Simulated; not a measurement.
# Na3PaF8: relaxing cell and atoms

The start is Na3PaF8, a borrowed structure type, volume estimated. Where does it settle when we relax cell and atoms, and what is it like there?

All numbers below are computed with an electronic-structure code (DFT, r2SCAN, no spin polarisation, plane waves, PAW).

## 1. The system as given

Cell: a = 5.815 Å, b = 5.563 Å, c = 6.888 Å, α = 64.48°, β = 65.61°, γ = 89.23°. First neighbours, in Å of the first eight atoms: Pa1: 8 F at 2.06 to 2.62; Na2: 8 F at 2.33 to 2.66; Na3: 6 F at 2.20 to 2.54; Na4: 5 F at 2.13 to 2.55; F5: 1 Pa at 2.24, 1 Na at 2.44; F6: 1 Pa at 2.35, 2 Na at 2.39 to 2.55; F7: 3 Na at 2.26 to 2.52, 1 Pa at 2.42; F8: 3 Na at 2.13 to 2.57, 1 Pa at 2.38.

The coordinates stand in the input below.

It starts from an earlier solution of the starting cell (checkpoint.read).

## 2. The walk to rest

Input file input.yaml:

```yaml
crystal:
  lattice:
    - [0.03862664, 5.81445129, 0.05192958]
    - [5.56202336, 0.03862664, -0.07408287]
    - [2.87417184, 2.87477588, -5.56024781]
  atoms:
    - { symbol: Pa, position: [0.961352, 0.985899, 0.016593] }
    - { symbol: Na, position: [0.26017, 0.750761, 0.501315] }
    - { symbol: Na, position: [0.785142, 0.284842, 0.485423] }
    - { symbol: Na, position: [0.542903, 0.527841, 0.986053] }
    - { symbol: F, position: [0.310028, 0.323411, 0.780826] }
    - { symbol: F, position: [0.316939, 0.865281, 0.777717] }
    - { symbol: F, position: [0.915768, 0.927724, 0.704358] }
    - { symbol: F, position: [0.845806, 0.3832, 0.787322] }
    - { symbol: F, position: [0.678702, 0.088462, 0.253829] }
    - { symbol: F, position: [0.648979, 0.655309, 0.226079] }
    - { symbol: F, position: [0.150262, 0.583055, 0.235012] }
    - { symbol: F, position: [0.088485, 0.084744, 0.287954] }
kpoints:
  mp_grid: { grid: [4, 4, 3], shift: [0.5, 0.5, 0.0] }
magnetization:
  spin_polarized: false
scf:
  occupations: { method: fermi_dirac }
  lower_state_search: "off"
hamiltonian:
  pseudopotentials: { kind: paw }
  xc: r2scan
basis:
  ecutwfc: 500
  fft_grid_basis: typed
relax:
  max_steps: 80
  cell: { p_target: 0.0 }
  f_tol: 0.03
output:
  forces: true
  stress: true
  eigenvalues: true
  populations: true
  elf: true
  write_potential: true
  volumetric_format: npy
  dos:
    e_range: [-12, 8]
    de: 0.05
    projected: { site_lists: { F: [F], Na: [Na], Pa: [Pa] } }
  bader: false
checkpoint:
  read: saved_state
```

Run with:

```
dft run input.yaml --threads 2 --pin off --max-ram 3584MiB --backend cpu --events-out ev --progress --plain --runs-dir out
```

Output, cut to the lines that bear on the results:

```text
Warning: RAYON_NUM_THREADS=2 ignored (pool sized by the plan → 2); use --threads N
Pa: projections on atomic orbitals take those of the free atom [Xe 4f14 5d10] 5f2 6s2 6p6 6d1 7s2, of charge +0.00 (hamiltonian.pseudopotentials.projection_atoms); the dataset's partial waves leave at most 6.5e-5 of an orbital's norm unspanned inside its sphere
[...]
Pseudopotentials: kind: paw
Pseudopotential: Pa, paw, valence charge 13, recommended cutoff 500 eV (meta_gga), Pa.paw
Pseudopotential: Na, paw, valence charge 9, recommended cutoff 500 eV (meta_gga), Na.paw
Pseudopotential: F, paw, valence charge 7, recommended cutoff 500 eV (meta_gga), F.paw
Functional definition: r2SCAN
[...]
Crystal: 12 atoms, lattice volume = 179.405 Å³
Basis set: ecut = 500 eV, 4579 PW (Γ), exchange–correlation on 180×180×216 points (64 copies of the dense FFT grid, shifted against one another)
Bands: 60, of which v1, the nominal top of the filled ones, is band 48 counted from 1 (47 counted from 0)
Symmetry: 1 space group operations
Space group: P1 (ITA 1), of the structure as read, at distance tolerance 5.6e-5 Å
k-points: 24 of 48 (time reversal used)
[...]
SCF iter   1: F=-24619.000169 eV  HF=-24618.581201 eV  |F-HF|=4.19e-1  |Δ(HF+E_count)|=         —  Δρ=1.02e-2  dr2=1.22e-2  dr2_τ=3.85e-2  ethr=1.32e-5  ⟨swp⟩=2.5  Hψ=7641  notcnv=0
[...]
relax step   1: F+E_penalty+E_count = -24619.01442019 eV  Δ(F+E_penalty+E_count) = +0.000e0 eV  max|allowed force component| = 4.273e0 eV/Å  Δτ_max = 0.0000 Å  P = -6.843 GPa  Ω = 179.405 Å³  (8 SCF iters, dr2 threshold 1.00e-7 eV, accepted)
[...]
relax step   4: F+E_penalty+E_count = -24621.57423209 eV  Δ(F+E_penalty+E_count) = -4.794e-2 eV  max|allowed force component| = 2.208e-1 eV/Å  Δτ_max = 0.0770 Å  P = +0.979 GPa  Ω = 156.549 Å³  energy of the carried Pulay correction = +1.488e-2 eV  (8 SCF iters, dr2 threshold 1.20e-6 eV, accepted)
[...]
relax step   5: F+E_penalty+E_count = -24621.60001334 eV  Δ(F+E_penalty+E_count) = -2.578e-2 eV  max|allowed force component| = 3.209e-2 eV/Å  Δτ_max = 0.0550 Å  P = -0.069 GPa  Ω = 158.867 Å³  energy of the carried Pulay correction = +1.320e-2 eV  (8 SCF iters, dr2 threshold 1.20e-6 eV, accepted)
[...]
[...]
```

## 3. The output, continued

The log, continued:

```text
relax step   6: F+E_penalty+E_count = -24621.60173883 eV  Δ(F+E_penalty+E_count) = -1.725e-3 eV  max|allowed force component| = 7.233e-3 eV/Å  Δτ_max = 0.0147 Å  P = +0.016 GPa  Ω = 158.883 Å³  energy of the carried Pulay correction = +1.319e-2 eV  (6 SCF iters, dr2 threshold 2.80e-7 eV, accepted)
[... 13 lines left out ...]
relax step   7: F+E_penalty+E_count = -24621.58438393 eV  Δ(F+E_penalty+E_count) = +1.735e-2 eV  max|allowed force component| = 7.928e-3 eV/Å  Δτ_max = 0.0000 Å  P = +0.063 GPa  Ω = 158.883 Å³  stress off target by 7.67e-2 GPa  SCF on the basis re-selected at this cell (its energy is not comparable with the rows above)  (8 SCF iters)
[... 13 lines left out ...]
relax step   8: F+E_penalty+E_count = -24621.58440841 eV  Δ(F+E_penalty+E_count) = -2.448e-5 eV  max|allowed force component| = 8.072e-4 eV/Å  Δτ_max = 0.0075 Å  P = -0.001 GPa  Ω = 159.009 Å³  energy of the carried Pulay correction = -8.745e-5 eV  (7 SCF iters, dr2 threshold 1.47e-8 eV, accepted)
iter 1 solved again at ethr=4.10e-7 eV; its pass at ethr=3.10e-3 eV (dr2=3.93e-4 eV) is discarded
SCF iter   1: F=-24621.584440 eV  HF=-24621.584432 eV  |F-HF|=7.70e-6  |Δ(HF+E_count)|=         —  Δρ=4.27e-5  dr2=5.67e-8  dr2_τ=1.47e-8  ethr=4.10e-7  ⟨swp⟩=3.0  Hψ=8533  notcnv=0
eigensolver tolerance schedule: the retry pair's looser diagonalisation over-reported the residual by 6941.11 of it (diagonalisation noise at 11.16 of the residual, at the tolerance the schedule requests for it); recorded, not acted on — ethr = c·dr2/N_el stays at c = 1.0e-1
preconditioner: auto → Resta (q_TF=auto, 2.508 Å⁻¹)  ε∞=3.7  [insulator: Δε(μ)=5.017 eV  Ē_g=16.935 eV  σ=0.100 eV  W_gap=1.00  n_scr=36 (ndim 8)  ℏωp=27.6 eV  f_vac=0.163  D(μ)=0.00/eV (n_scr^D=0)  ε∞_Penn≈3.7]
SCF iter   2: F=-24621.584480 eV  HF=-24621.584483 eV  |F-HF|=2.55e-6  |Δ(HF+E_count)|=   5.07e-5  Δρ=2.17e-5  dr2=1.61e-8  dr2_τ=5.81e-7  ethr=5.90e-11  ⟨swp⟩=3.2  Hψ=3638  notcnv=0
SCF iter   3: F=-24621.584480 eV  HF=-24621.584480 eV  |F-HF|=5.38e-8  |Δ(HF+E_count)|=   2.49e-6  Δρ=3.99e-6  dr2=8.11e-9  dr2_τ=1.19e-8  ethr=1.68e-11  ⟨swp⟩=2.0  Hψ=2496  notcnv=0
SCF iter   4: F=-24621.584480 eV  HF=-24621.584480 eV  |F-HF|=3.31e-10  |Δ(HF+E_count)|=   4.84e-8  Δρ=5.49e-7  dr2=2.14e-10  dr2_τ=2.12e-10  ethr=8.45e-12  ⟨swp⟩=2.0  Hψ=1948  notcnv=0
SCF iter   5: F=-24621.584480 eV  HF=-24621.584480 eV  |F-HF|=5.09e-11  |Δ(HF+E_count)|=  2.04e-10  Δρ=2.71e-7  dr2=5.81e-11  dr2_τ=1.28e-11  ethr=1.00e-12  ⟨swp⟩=7.2  Hψ=6990  notcnv=0
SCF 9 converged in 5 iterations: F = -24621.584480 eV  dr2 = 5.81e-11
relax step   9: F+E_penalty+E_count = -24621.58448029 eV  Δ(F+E_penalty+E_count) = -7.188e-5 eV  max|allowed force component| = 7.917e-4 eV/Å  Δτ_max = 0.0000 Å  P = -0.001 GPa  Ω = 159.009 Å³  stress off target by 4.12e-3 GPa  SCF on the basis re-selected at this cell (its energy is not comparable with the rows above)  (5 SCF iters)
basis re-selected at this cell: Δ(F+E_penalty+E_count) = -7.188e-5 eV, ΔP = -0.000 GPa vs the last step (what re-selecting the basis moved, of the pressure what is left beyond the Pulay correction that the steps carried, after the strain that the cell walked since its last selection, with what the two solves' SCF thresholds leave and, on support functions, any second-order correction that the steps lacked; it is no measure of the basis error at this ecutwfc). This SCF's stress stands 4.12e-3 GPa from its target on what of the cell is left free (relax.cell.stress_tol is 5.00e-2 GPa) and its largest allowed force component is 7.92e-4 eV/Å (relax.f_tol is 3.00e-2 eV/Å): within both
SCF converged after 5 iterations
Free energy (F): -24621.584480 eV
Harris-Foulkes:  -24621.584480 eV  (|F-HF|=5.09e-11)
Internal energy: -24621.584480 eV  (E = F + TS)
E sigma→0 (E₀):  -24621.584480 eV
Fermi energy:    4.331106 eV
--- Per-component energies (eV) ---
  E_band       = -1036.432234
  E_kinetic    = 2283.791901
  E_local      = -8812.802341  (includes V_loc(G=0)·N_el)
  E_nonlocal   = 1103.704877
  E_hartree    = 3199.624459
  E_xc         = -972.024455
  E_vxc        = -1301.037673  (∫ρ·V_xc dr)
  E_paw        = -14904.137788  (= ΣΔE_a)
  E_vpaw       = -803.743880  (= ΣTr[D̂ρ^β])
  E_aug_tail   = 0.008185  (compensation charges beyond the density's cutoff)
  E_vtau       = 94.398076  (kinetic-family band-sum trace: ∫τ·v_τ [+ j·A + Jᵃ·Aᵃ] dr)
  E_ewald      = -6519.616330
  E_core_change = -0.132989  (= ΣΔE_core)
  E_smearing   = -0.000000  (= −TS)
  E_closure    = -0.000000  (closes the sum)
  Σ components = -24621.584480   (vs F -24621.584480, Δ=0.00e0)
--- Forces (eV/Å), atoms counted from 1 ---
  atom   1  Pa    -0.00016076    -0.00021965     0.00004846
  atom   2  Na     0.00029369    -0.00006640     0.00003409
  atom   3  Na    -0.00027393     0.00016418    -0.00000485
  atom   4  Na     0.00006291    -0.00006034     0.00000227
  atom   5  F      0.00004451     0.00079062    -0.00015644
  atom   6  F     -0.00020939    -0.00046713     0.00013059
  atom   7  F      0.00013728    -0.00064882    -0.00067217
  atom   8  F     -0.00019490     0.00059090     0.00037042
  atom   9  F     -0.00015263    -0.00047557     0.00047881
  atom  10  F     -0.00009825     0.00041706    -0.00047071
  atom  11  F      0.00040862     0.00051069     0.00050785
  atom  12  F      0.00012701    -0.00054874    -0.00022206
  max |Σ_I F_I| component: 4.63e-5 eV/Å
--- Stress (GPa, compression-positive) ---
       -0.001726      -0.001603      -0.001382
       -0.001603      -0.000901      -0.001019
       -0.001382      -0.001019      -0.001555
  P = ⅓ Tr σ = -0.0014 GPa (-0.014 kbar)
--- Band table (eV; the first three rows and the last of 24) ---
  k-point 0: bands = ["-46.9547", "-46.9320", "-46.9310", "-38.0395", "-20.1262", "-20.0633", "-20.0575", "-19.4591", "-19.2621", "-19.2485", "-19.1508", "-18.8097", "-17.3701", "-17.3663", "-17.3565", "-17.3506", "-17.3400", "-17.3365", "-17.2911", "-17.2865", "-17.2690", "-12.8648", "-12.8461", "-12.8405", "-1.0700", "-1.0174", "-0.9041", "-0.8833", "-0.8215", "-0.6263", "-0.5340", "-0.2254", "-0.2005", "0.2384", "0.6255", "0.7805", "0.8663", "1.0056", "1.0292", "1.0539", "1.1253", "1.2851", "1.3751", "1.5452", "1.5868", "1.7311", "1.8474", "1.8651", "6.9244", "6.9533", "6.9627", "7.0106", "7.0491", "7.0591", "8.2013", "10.4506", "10.7355", "10.7862", "13.9079", "14.6742"]
  k-point 1: bands = ["-46.9547", "-46.9320", "-46.9310", "-38.0395", "-20.1334", "-20.0839", "-20.0740", "-19.4585", "-19.2313", "-19.2172", "-19.1363", "-18.8247", "-17.3683", "-17.3671", "-17.3561", "-17.3537", "-17.3427", "-17.3397", "-17.2914", "-17.2817", "-17.2766", "-12.8722", "-12.8489", "-12.8468", "-1.0679", "-1.0333", "-0.8846", "-0.8804", "-0.7553", "-0.6223", "-0.4786", "-0.2545", "-0.2256", "0.2035", "0.6435", "0.7896", "0.8763", "0.9356", "1.0497", "1.0518", "1.1318", "1.2631", "1.3570", "1.5820", "1.6058", "1.7172", "1.8045", "1.8637", "6.9290", "6.9497", "6.9581", "7.0060", "7.0492", "7.0570", "8.1935", "10.6612", "10.7119", "10.8058", "13.9645", "14.0793"]
  k-point 2: bands = ["-46.9547", "-46.9320", "-46.9310", "-38.0395", "-20.1455", "-20.1339", "-20.1223", "-19.4525", "-19.1479", "-19.1366", "-19.0970", "-18.8729", "-17.3723", "-17.3698", "-17.3602", "-17.3552", "-17.3500", "-17.3408", "-17.3026", "-17.2992", "-17.2581", "-12.8883", "-12.8638", "-12.8605", "-1.1726", "-0.9796", "-0.9000", "-0.8696", "-0.5390", "-0.3571", "-0.3554", "-0.3319", "-0.2328", "0.0447", "0.3004", "0.8387", "0.8511", "0.8897", "1.1402", "1.1444", "1.1776", "1.2208", "1.2604", "1.6042", "1.6647", "1.6814", "1.6835", "1.8971", "6.9411", "6.9441", "6.9444", "6.9942", "7.0486", "7.0529", "8.1738", "10.6474", "10.8280", "11.8129", "12.3375", "14.1634"]
  k-point 23: bands = ["-46.9547", "-46.9317", "-46.9313", "-38.0394", "-20.1459", "-20.0898", "-20.0509", "-19.4193", "-19.2541", "-19.1971", "-19.1171", "-18.9214", "-17.3705", "-17.3630", "-17.3594", "-17.3402", "-17.3264", "-17.3230", "-17.3034", "-17.3002", "-17.2579", "-12.8812", "-12.8576", "-12.8350", "-1.0159", "-0.9357", "-0.7840", "-0.6252", "-0.5921", "-0.4808", "-0.1864", "-0.1655", "-0.1040", "-0.0338", "0.3860", "0.4828", "0.7626", "0.8818", "0.9548", "1.0717", "1.1320", "1.2768", "1.3496", "1.4406", "1.5152", "1.5459", "1.6929", "1.7726", "6.9313", "6.9590", "6.9652", "6.9816", "7.0284", "7.0668", "8.1279", "10.8104", "11.0212", "12.3613", "12.8018", "12.9703"]
--- Relaxed structure (7 steps of the walk, 7 accepted, 2 SCFs on fresh bases) ---
  F+E_penalty+E_count = -24621.58448029 eV   max|allowed force component| = 7.917e-4 eV/Å   (the final SCF, on the basis selected at the relaxed cell)
  cell:  # Å, volume = 159.0095 Å³
    - [0.00039230990040347853, 5.42214979291309, 0.0002756688053730319]
    - [5.42216880570543, 0.0003695061770910968, 0.00023887013521996237]
    - [2.710992036122378, 2.711036996020833, -5.408263470699034]
  atoms:
    - { symbol: Pa, position: [1.0003790897341691, 0.9967109086212745, 0.003541201477927097] }
    - { symbol: Na, position: [0.2503916894587221, 0.7466753575148002, 0.5035399838099257] }
    - { symbol: Na, position: [0.7503562789991904, 0.24674385075962157, 0.5035416926687759] }
    - { symbol: Na, position: [0.500382150874873, 0.4967074962491712, 1.0035405668709936] }
    - { symbol: F, position: [0.35300418042177395, 0.3497866833411737, 0.7676628654252478] }
    - { symbol: F, position: [0.3534924878355059, 0.879375456436664, 0.7682018043217669] }
    - { symbol: F, position: [0.8836330218513279, 0.879551408190112, 0.7676108168441041] }
    - { symbol: F, position: [0.8825773302393642, 0.3494041674039176, 0.7682313800735793] }
    - { symbol: F, position: [0.6476947032260824, 0.11390756499139364, 0.23945867358631237] }
    - { symbol: F, position: [0.6473181634002044, 0.6440725193919482, 0.23883410817300657] }
    - { symbol: F, position: [0.11716043863932481, 0.6435755585084169, 0.23943761658533178] }
    - { symbol: F, position: [0.11814646531946327, 0.11401802859150789, 0.23888029016303086] }
--- Löwdin populations: 12 sites ---
  site symbol       q [e]
     0     Pa     11.4895
     1     Na      8.1954
     2     Na      8.1954
     3     Na      8.1942
     4      F      7.4585
     5      F      7.4584
     6      F      7.4584
     7      F      7.4585
     8      F      7.4585
     9      F      7.4585
    10      F      7.4585
    11      F      7.4584
  spilling = 0.002685 (of n_electrons = 96.000000)
```

It took 2 min on 2 threads of an x86-64 CPU, shared host; peak memory 0.99 GiB.

Relaxation path:

| step | energy from step 1 (eV/cell) | largest force component (eV/Å) | pressure (GPa) | volume (Å³) |
| --- | --- | --- | --- | --- |
| 1 | 0.0000 | 4.2731 | -6.84 | 179.41 |
| 2 | -1.9305 | 1.0048 | 0.72 | 169.21 |
| 3 | -2.5119 | 0.1558 | -0.99 | 163.46 |
| 4 | -2.5598 | 0.2208 | 0.98 | 156.55 |
| 5 | -2.5856 | 0.0321 | -0.07 | 158.87 |
| 6 | -2.5873 | 0.0072 | 0.02 | 158.88 |
| 7 | -2.5700 | 0.0079 | 0.06 | 158.88 |
| 8 | -2.5700 | 0.0008 | 0.00 | 159.01 |
| 9 | -2.5701 | 0.0008 | 0.00 | 159.01 |

Step 1 is the start. Steps 7, 9 repeat the geometry before on a plane-wave basis chosen anew for that cell, so the energy can jump there without any move; the table keeps such jumps.

| input's cell | before | after | change |
| --- | --- | --- | --- |
| a (Å) | 5.815 | 5.422 | -6.8 % |
| b (Å) | 5.563 | 5.422 | -2.5 % |
| c (Å) | 6.888 | 6.629 | -3.8 % |
| α (°) | 64.48 | 65.86 | +1.39° |
| β (°) | 65.61 | 65.86 | +0.25° |
| γ (°) | 89.23 | 89.99 | +0.76° |
| volume (Å³/atom) | 14.95 | 13.25 | -11.4 % |

The atom that moved most is F11, by 0.38 Å, apart from the change of the cell.

## 4. Density of states

States per cell by energy window, from dos.tsv and pdos.tsv (tetrahedra; eV from the Fermi level):

```
from    to  total    F p   Pa f
-6.0  -5.0   7.10   6.06   0.02
-5.0  -4.0  12.91  11.45   0.67
-4.0  -3.0  16.45  15.47   0.43
-3.0  -2.0  11.53  11.17   0.14
-2.0  -1.0   0.00   0.00   0.00
-1.0   0.0   0.00   0.00   0.00
 0.0   1.0   0.00   0.00   0.00
 1.0   2.0   0.00   0.00   0.00
 2.0   3.0  12.00   0.91  10.84
 3.0   4.0   2.00   0.27   1.65
 4.0   5.0   0.00   0.00   0.00
 5.0   6.0   0.00   0.00   0.00
```

On the mesh the valence top lies at -2.43 eV and the conduction bottom at 2.59 eV on this scale.

## 5. How the electrons are shared

Gathered by element (positive charge: electrons given up): Löwdin charges also hold the electrons that the projection spills.

```
element  atoms  Löwdin charge (e)
     Pa      1              +1.51
     Na      3              +0.80
      F      8              -0.46
```

Löwdin charges rest on a small set of atomic orbitals that misses 0.3 % of the electrons, so they need not add up to the cell's charge and can differ from Bader's even in sign.

## 6. Fields in real space

Maps in the plane spanned by a and b at height 0.239 along c (axes of the input's cell), one cell: a runs left to right (16 points from zero), b bottom to top (16 points), 90° apart. Near the nuclei they are pseudo-fields.

Valence density. Ten steps from '0' (0.02 e/Å³) to '9' (13.70 e/Å³), finer at the low end (step k begins (100^(k/10) - 1)/99 of the way up):
```
2221100001222121
1111000000111122
2222100001222111
3564200024654212
5897410136985212
5898410137996212
4676310025774201
2333100012332100
0110000000110000
0000000000000000
0111000001110000
2343100013442100
4786310025875211
5998410137996312
4897410136985212
3554200014553212
```

ELF. Ten even steps from '0' (0.00) to '9' (0.82):
```
1344200013431121
0000000000000142
1455200024541121
6999720179997201
9879940289789503
9859940299679604
9999830179999503
6898500048997201
1232000001221000
0000000000000000
1343100002432000
7998610058997201
9999830189999503
9859940299679604
9979940289889402
5999720069997101
```

Atoms within 0.2 Å of the plane, in fractions of a and b: F at (0.65, 0.11), F at (0.65, 0.64), F at (0.12, 0.64), F at (0.12, 0.11).

Along short contacts, where the density is least:

```csv
contact,length (Å),minimum at (fraction),density (e/Å³),ELF
Pa1–F12,2.208,0.55,0.668,0.27
Na2–F5,2.392,0.45,0.096,0.01
F5–F12,2.549,0.50,0.145,0.04
```

## 7. What came out

| quantity | value |
| --- | --- |
| moves | 6 |
| energy gained | 215.6 meV/atom |
| largest move | 0.38 Å (F11) |
| space group (0.01 Å), before / after | P1 / I4/mmm |
| cell | a = 5.422 Å, b = 5.422 Å, c = 6.629 Å, α = 65.86°, β = 65.86°, γ = 89.99° |
| volume | 13.25 Å³/atom (-11.4 %) |
| pressure at the end | 0.00 GPa |
| formation energy (elements from separate runs) | -3.61 eV/atom |
| gap (mesh) | 5.02 eV, direct |

In words: The volume shrank by 11.4 %, and the largest move of an atom is 0.38 Å apart from the change of the cell; the energy fell by 215.6 meV per atom. Within 0.01 Å the space group went from P1 to I4/mmm. There is a gap of 5.02 eV, direct at the points sampled; within 0.7 eV of the edges the states project mainly on F p (97 %) below and Pa f (90 %) above. Gaps from semilocal functionals tend to lie below the measured ones. At the density minimum between Na and F (2.39 Å) the ELF is 0.01 and the density 0.10 e/Å³, a closed-shell (ionic or weak) contact. Set against separate runs on the elements (Pa body-centred tetragonal, Na bcc, F2 molecule), it forms at -3.61 eV per atom, which says nothing yet of rival compounds.
